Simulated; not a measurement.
Rb$_{2}$O, single run

The command:

```bash
dft run input.yaml --threads 1 --pin off --max-ram 2560MiB --backend cpu --events-out ev --progress --plain --runs-dir out
```

The input file (plane waves):

```yaml
crystal:
  lattice:
    - [0.0, 3.366462, 3.366462]
    - [3.366462, 0.0, 3.366462]
    - [3.366462, 3.366462, 0.0]
  atoms:
    - { symbol: Rb, position: [0.25, 0.25, 0.25] }
    - { symbol: Rb, position: [0.75, 0.75, 0.75] }
    - { symbol: O, position: [0.0, 0.0, 0.0] }
  symmetry: { tolerance: 0.0003 }
kpoints:
  mp_grid: { grid: [5, 5, 5], shift: [0, 0, 0] }
magnetization:
  spin_polarized: false
scf:
  occupations: { method: fermi_dirac, width: 0.005 }
hamiltonian:
  pseudopotentials: { kind: paw }
  xc: pbe
basis:
  ecutwfc: 420
  ecutrho_ratio: 4
output:
  forces: true
  stress: true
  eigenvalues: true
  write_density: true
  write_potential: true
  elf: true
  volumetric_format: npy
```

Origin of the cell: a known structure type with other elements, at an estimated volume, so it need not be a known compound.

Output (shortened):

```
SCF iter   1: F=—  HF=-7102.327220 eV  Δρ=1.43e-3  dr2=1.85e-3
SCF iter   2: F=—  HF=-7102.328373 eV  Δρ=2.08e-3  dr2=3.13e-3
SCF iter   3: F=—  HF=-7102.327885 eV  Δρ=2.87e-4  dr2=7.48e-5
SCF iter   4: F=—  HF=-7102.327994 eV  Δρ=7.13e-5  dr2=4.42e-6
SCF iter   5: F=—  HF=-7102.328000 eV  Δρ=1.95e-5  dr2=3.90e-7
SCF iter   6: F=-7102.328002 eV  HF=-7102.328002 eV  Δρ=4.43e-6  dr2=2.55e-8
SCF 1 converged in 6 iterations: F = -7102.328002 eV  dr2 = 2.55e-8
SCF converged after 6 iterations
Free energy (F): -7102.328002 eV
Harris-Foulkes:  -7102.328002 eV  (|F-HF|=3.15e-8)
Internal energy: -7102.328002 eV  (E = F + TS)
E sigma→0 (E₀):  -7102.328002 eV
Fermi energy:    6.726684 eV
--- Per-component energies (eV) ---
  E_band       = -122.508422
  E_kinetic    = 561.717271
  E_local      = -1367.231337  (includes V_loc(G=0)·N_el)
  E_nonlocal   = 394.458536
  E_hartree    = 384.246429
  E_xc         = -337.597433
  E_vxc        = -371.492524  (∫ρ·V_xc dr)
  E_paw        = -5393.160141  (= ΣΔE_a)
  E_vpaw       = -108.450803  (= ΣTr[D̂ρ^β])
  E_aug_tail   = 0.002362  (compensation charges beyond the density's cutoff)
  E_ewald      = -1344.763689
  E_smearing   = -0.000000  (= −TS)
  Σ components = -7102.328002   (vs F -7102.328002, Δ=0.00e0)
--- Forces (eV/Å), atoms counted from 1 ---
  atom   1  Rb     0.000000     0.000000    -0.000000
  atom   2  Rb    -0.000000     0.000000    -0.000000
  atom   3  O     -0.000000     0.000000     0.000000
  max |Σ_I F_I| component: 1.85e-17 eV/Å
--- Stress (GPa, compression-positive) ---
        1.570436      -0.000000      -0.000000
       -0.000000       1.570436      -0.000000
        0.000000      -0.000000       1.570436
  P = ⅓ Tr σ = 1.5704 GPa (15.704 kbar)
```

Time: 0.92 s on 1 thread of Intel(R) Xeon(R) Platinum 8559C (Emerald Rapids), on a shared host, peak memory 0.42 GiB, from the program's own first density.
